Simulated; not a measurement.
A trial structure of TiNb2Te4 was built thus: species swapped into a database cell of NaNb2S4 (P3m1, No. 156), with Ti on the Na sites and Te on the S sites. Its size is a rough estimate.

```cif
data_structure
_symmetry_space_group_name_H-M 'P3m1'
_symmetry_Int_Tables_number 156
_cell_length_a 3.6785
_cell_length_b 3.6785
_cell_length_c 15.4486
_cell_angle_alpha 90.000
_cell_angle_beta 90.000
_cell_angle_gamma 120.000
_cell_volume 181.04
loop_
_atom_site_label
_atom_site_type_symbol
_atom_site_symmetry_multiplicity
_atom_site_Wyckoff_symbol
_atom_site_fract_x
_atom_site_fract_y
_atom_site_fract_z
_atom_site_occupancy
Ti1 Ti 1 b 0.33333 0.66667 0.00061 1
Nb1 Nb 1 a 0.00000 0.00000 0.25166 1
Nb2 Nb 1 b 0.33333 0.66667 0.74822 1
Te1 Te 1 c 0.66667 0.33333 0.14120 1
Te2 Te 1 c 0.66667 0.33333 0.85867 1
Te3 Te 1 c 0.66667 0.33333 0.64189 1
Te4 Te 1 c 0.66667 0.33333 0.35795 1
```

Computed with DFT PBE, scalar-relativistic, plane waves, PAW. Cutoff 420 eV, Gaussian smearing, Γ-centred meshes. Cell and atoms relax first on a coarse mesh, the cell is then made exact in the group found at 0.06 to 0.08 Å, and last on a converged mesh; the steps can't lower the symmetry of their start. No spin polarisation.

A guess keeps its type if space group and coordination stay and the shape of the cell changes little (axis ratios within about 15 %, angles within 6°); the volume may change.

Question: Will the relaxed cell still be of the starting type?

Answer: It keeps its type. The symmetry stays P3m1 (No. 156). The volume per atom grows by 2.8 %, from 25.9 to 26.6 Å³. The shortest distance goes from 2.68 Å (Nb–Te) to 2.76 Å (Ti–Te). The ratio c/a of the conventional cell changes by a factor of 1.07. Counting neighbours within 15 % of an atom's shortest distance, the start has Nb 6, Te 3/6, Ti 6 and the end Nb 6, Te 3/6, Ti 6.

The last run used a 12×12×2 mesh (in the run's order of axes) for its 7-atom cell and Gaussian smearing of 0.10 eV. No dispersion correction is applied, so the spacing and binding between layers, chains or molecules are poorly described. These runs have no spin–orbit coupling, which can matter for Te. A structure relaxed within its symmetry needn't be a true minimum. Another cell of the same search, in C2/m, lies 77 meV/atom lower, so this cell isn't the stable form at this level.

In counts of neighbours, a slash parts the counts of unlike sites.

Wall times with 7 atoms in the input, where recorded: PBE single point, 52 s on one thread; PBE cell relaxation (3 runs), 73 s to 13 min each on 1 to 4 threads. They ran on Intel Xeon at 2.5 GHz (Skylake/Cascade Lake). Launch command of the longest: `dft run input.yaml --threads 1 --pin off --max-ram 2560MiB --backend cpu --events-out ev --progress --plain --runs-dir out`. Each time covers all that its run computed. The hosts were shared with other jobs. The program was a development build.
